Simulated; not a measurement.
The elements of this relaxed trial crystal are hidden behind letters.

```
lattice vectors (Å)
   4.3859    0.0000    0.0000
  -2.1929    3.7983    0.0000
   0.0000    0.0000   21.6724
fractional positions
X 0.0000 0.0000 0.1668
X 0.6667 0.3333 0.9999
X 0.6667 0.3333 0.3335
X 0.6667 0.3333 0.6666
Z 0.0000 0.0000 0.5004
Z 0.0000 0.0000 0.8336
Q 0.0000 0.0000 0.2916
Q 0.0000 0.0000 0.6249
Q 0.0000 0.0000 0.9581
Q 0.6667 0.3333 0.1247
Q 0.6667 0.3333 0.4584
Q 0.6667 0.3333 0.7916
```

Theory: DFT PBE, scalar-relativistic, plane waves, PAW. Settings of the last relaxation (12-atom cell): 420 eV, 12×12×2 k points, Gaussian smearing of 0.01 eV, no spin polarisation.

```
Space group                                 : P3m1 (No. 156)
Conventional cell                           : a = 4.386 Å, c = 21.672 Å
Volume per atom                             : 30.09 Å³
Density                                     : 4.50 g/cm³
Formation energy                            : −0.160 eV/atom
Gap on the 12×12×2 mesh of the 12-atom cell : 0.26 eV
```

Energies are uncorrected and count from the elements' standard states at the same level.

Q: X is a p-block element of period 3, Z is a p-block element of period 4 and Q is a p-block element of period 5. Which elements are they?

A: X = Al, Z = Ga, Q = Sb, so the formula is Al2GaSb3. Density times volume gives a mean mass of 4.50 × 30.09/1.6605 = 81.5 u per atom, and this set has 81.5 u. Al on its first site is surrounded by 4 Sb at 2.69–2.70 Å; Ga on its first site has 4 Sb at 2.69–2.70 Å; Sb on its first site has 4 Al at 2.69–2.70 Å; 9 more sites not described. Other sets within the hints have nearly the same mass, so mass alone doesn't settle it; this one was computed.

Spin–orbit coupling, which can matter for Sb, is left out. Kohn–Sham gaps at this level usually fall short of measured ones. The missing spin–orbit coupling can work the other way here. A later test with randomly moved atoms came back to the same energy, though modes that don't fit the test's cell weren't probed.

Wall-clock times with 12 atoms in the input, where recorded: PBE single point, 2.9 s; PBE cell relaxation, 35 s. They ran on 4 threads of Intel Xeon 6975P-C (Granite Rapids). Launch command: `dft run input.yaml --threads 4 --pin off --max-ram 8192MiB --backend cpu --events-out ev --progress --plain --runs-dir out`. Each time covers all that its run computed. The hosts were shared, and the program was a development build.
